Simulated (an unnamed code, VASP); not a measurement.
**One calculation of GaSbH2, two programs**

```
CELL_PARAMETERS angstrom
4.19545 0.00000 0.00000
-2.09773 3.63337 0.00000
0.00000 0.00000 32.00000
ATOMIC_POSITIONS crystal
Ga 0.33333 0.66667 0.51410
Sb 0.66667 0.33333 0.48555
H 0.33333 0.66667 0.56279
H 0.66667 0.33333 0.43225
```

Change from the starting cell: biaxial strain -0.040, atoms relaxed.

Alike in both runs: functional PBE; dispersion D3(BJ); k mesh 9 × 9 × 1; occupations gaussian, width 0.02 eV; no spin polarisation.

The unnamed code relaxed the structure, and its values are those at the end. VASP's run is a single point on that final structure, the one shown.

```csv
,VASP,unnamed code
version,VASP 6.6.1,unnamed code
potentials or method,"VASP PAW PBE potentials, release 64 (Ga_d, Sb, H)","scalar-relativistic, plane waves, PAW"
plane-wave cutoff (eV),520,420
valence electrons in the cell,20,30
```

|  | VASP | unnamed code | unnamed code less VASP |
| --- | --- | --- | --- |
| gap on the k mesh at the Fermi level (eV) | 1.74 | 1.74 | -0.004 |
| least direct gap on the mesh (eV) | 1.74 | 1.74 | -0.004 |
| rms of the force components (eV/Å) | 0.045 | 0.000 | -0.0450 |

The two sets of potentials don't hold the same shells in valence. The unnamed code warned: «stress_scf_threshold_loose».

Caveats: spin-orbit coupling is left out, which moves the levels of the heavy elements.
